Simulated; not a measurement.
AgRhO₂ in the 3R delafossite structure, relaxed with r2SCAN, was run in a PAW code under altered settings. All numbers are computed, without spin polarisation but where a row says otherwise.

```
Ag Rh O
1.0
     1.53724    0.88752    6.22874
    -1.53724    0.88752    6.22874
     0.00000   -1.77505    6.22874
Ag Rh O
1 1 2
Cartesian
  0.0000 0.0000 0.0000
  0.0000 0.0000 9.3431
  0.0000 0.0000 2.1037
  0.0000 0.0000 16.5825
```

The base run's other keys:
```yaml
kpoints:
  mp_grid: { grid: [4, 4, 4] }
hamiltonian:
  xc: hse06
scf:
  occupations: { method: fixed }
  n_extra_bands: 5
```

It takes 19 iterations with 981 plane waves at 420 eV and 13 k points, and leaves a mean stress of -1.38 GPa. The gap over this mesh is 2.451 eV.

Outcomes, with energy and stress as changes against the base:
```
                                    setting            outcome  ΔF (meV/atom)  Δ mean stress (GPa)  gap on the mesh (eV)  iterations
                  scf.exx.ecutfock_ratio: 1          converged            +96                  0.0                 2.450          20
PBE hybrid, exx coeff 0.1, omega 0.2078 1/Å          converged              –                 +3.4                 1.409          14
                         basis.ecutwfc: 300  converged, warned           +281                 -1.4                 2.440          23
                     scf.mixing.beta: 0.005          converged            0.0                  0.0                 2.451          26
```
A dash marks a value that wasn't obtained or can't be compared. Stress is positive in compression.

- scf.exx.ecutfock_ratio: 1. The free energy moves by +96 meV an atom, the mean stress by 0.0 GPa and the gap on the mesh by -0.001 eV (to 2.450). 
- PBE hybrid, exx coeff 0.1, omega 0.2078 1/Å. That is 10 % exact exchange, screened with ω = 0.2078 1/Å, against HSE06's 25 % screened at 0.208 1/Å. The mean stress moves by +3.4 GPa and the gap on the mesh by -1.041 eV (to 1.409). Totals of different functionals aren't comparable.
- basis.ecutwfc: 300. 611 plane waves in place of 981. The free energy moves by +281 meV an atom, the mean stress by -1.4 GPa and the gap on the mesh by -0.011 eV (to 2.440). The basis is too small: these are errors of the cutoff. Warned: cutoff below recommended.

Within 1 meV an atom, 0.1 GPa and 0.005 eV of the base stay: scf.mixing.beta: 0.005.

The runs are scalar-relativistic, without spin-orbit coupling.

The stress of a hybrid is loosely converged in these runs.

The meshes of the hybrids are coarse, so their gaps aren't converged to the digits shown.

Run times: 5 timed runs behind this (inputs of 4 atoms) needed 7.4 to 11 s of wall time each (median 9 s), on 4 threads (processor not recorded). For example: HSE06 single point, 11 s. Launch command: `dft run input.yaml --threads 4 --pin off --max-ram 3686MiB --backend cpu --events-out ev --progress --plain --runs-dir out`. The program was a development build.
